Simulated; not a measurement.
Molecular dynamics on a 1×1×1 supercell (4 atoms) of MgZnO2 (ordering on zincblende), relaxed with r2SCAN. Forces come from PBEsol in a plane-wave code: Langevin thermostat and barostat (NPT), 100 K, steps of 3 fs. Computed, non-magnetic; the trajectory is short and the cell small, so nothing here is a converged average. The structure comes from a prototype and may be hypothetical.

```yaml
crystal:
  lattice:
    - [1.6137571176, 0.9317031063, 5.2363915757]
    - [-1.6137571176, 0.9317031063, 5.2363915757]
    - [0.0, -1.8634062125, 5.2363915757]
  atoms:
    - { symbol: Mg, position: [1.0012440451, 0.0012440451, 0.0012440451] }
    - { symbol: Zn, position: [0.4992153593, 0.4992153593, 0.4992153593] }
    - { symbol: O, position: [0.3738385717, 0.3738385717, 0.3738385717] }
    - { symbol: O, position: [0.8757020238, 0.8757020238, 0.8757020238] }
kpoints:
  mp_grid: { grid: [6, 6, 6] }
hamiltonian:
  xc: pbesol
scf:
  occupations: { method: fermi_dirac, width: 0.02 }
md:
  ensemble: npt_langevin
  temperature: 100
  timestep: 3.0
  n_steps: 20
  initial_velocities: maxwell_boltzmann
  seed: 2744
```

Run as `dft run input.yaml --threads 4 --pin off --max-ram 3686MiB --backend cpu --events-out ev --progress --plain --runs-dir out`.

Question: It ran on 4 threads of Arm Neoverse V1, with other jobs on the host. About how long did it take, and what peak of host memory did it reach?

Answer: About 63 s, with a peak of 0.56 GiB.

| step | t (fs) | T (K) | free energy F from step 0 (meV/atom) | kinetic energy (meV/atom) | pressure (GPa) | volume (Å³/atom) | largest force (eV/Å) |
| --- | --- | --- | --- | --- | --- | --- | --- |
| 0 | 0 | 75 | 0.0 | 9.7 | 0.29 | 11.81 | 0.07 |
| 1 | 3 | 76 | 0.5 | 9.8 | 0.37 | 11.81 | 0.18 |
| 2 | 6 | 73 | 2.1 | 9.5 | 0.48 | 11.81 | 0.37 |
| 3 | 9 | 48 | 4.3 | 6.3 | 0.54 | 11.81 | 0.55 |
| 4 | 12 | 43 | 6.5 | 5.5 | 0.60 | 11.82 | 0.68 |
| 5 | 15 | 21 | 8.1 | 2.7 | 0.58 | 11.82 | 0.76 |
| 6 | 18 | 14 | 8.4 | 1.8 | 0.49 | 11.83 | 0.75 |
| 7 | 21 | 28 | 7.7 | 3.6 | 0.35 | 11.84 | 0.68 |
| 8 | 24 | 38 | 6.5 | 4.9 | 0.15 | 11.85 | 0.56 |
| 9 | 27 | 53 | 5.1 | 6.8 | -0.07 | 11.86 | 0.42 |
| 10 | 30 | 74 | 3.7 | 9.6 | -0.29 | 11.87 | 0.36 |
| 11 | 33 | 83 | 2.9 | 10.8 | -0.53 | 11.89 | 0.36 |
| 12 | 36 | 89 | 2.8 | 11.5 | -0.78 | 11.91 | 0.34 |
| 13 | 39 | 105 | 3.4 | 13.6 | -1.05 | 11.94 | 0.36 |
| 14 | 42 | 99 | 4.4 | 12.8 | -1.30 | 11.96 | 0.47 |
| 15 | 45 | 76 | 5.5 | 9.8 | -1.53 | 11.99 | 0.55 |
| 16 | 48 | 75 | 6.4 | 9.7 | -1.70 | 12.01 | 0.57 |
| 17 | 51 | 83 | 6.8 | 10.7 | -1.82 | 12.02 | 0.55 |
| 18 | 54 | 90 | 6.9 | 11.6 | -1.91 | 12.03 | 0.48 |
| 19 | 57 | 112 | 7.0 | 14.4 | -1.90 | 12.04 | 0.52 |
| 20 | 60 | 128 | 7.2 | 16.6 | -1.85 | 12.04 | 0.54 |

The temperature starts at 75 K, is lowest at step 6 (14 K, 18 fs) and ends at 128 K. The atoms start on their lattice sites with kinetic energy alone, so much of it first passes into potential energy. The first value is 3/4 of the setting, since velocities are drawn without the motion of the centre of mass and T is counted over all atoms.

Positions (Å) and forces (eV/Å) at step 20:
```
cell (Å): 1.624 0.938 5.270; -1.624 0.938 5.270; 0.000 -1.875 5.270
Mg   1.621   0.943   5.215     0.026  -0.187   0.141
Zn  -0.027   0.022   7.852     0.310   0.157  -0.414
O    0.001  -0.018   5.856    -0.023   0.258  -0.099
O    0.013   0.045  13.745    -0.314  -0.228   0.373
```
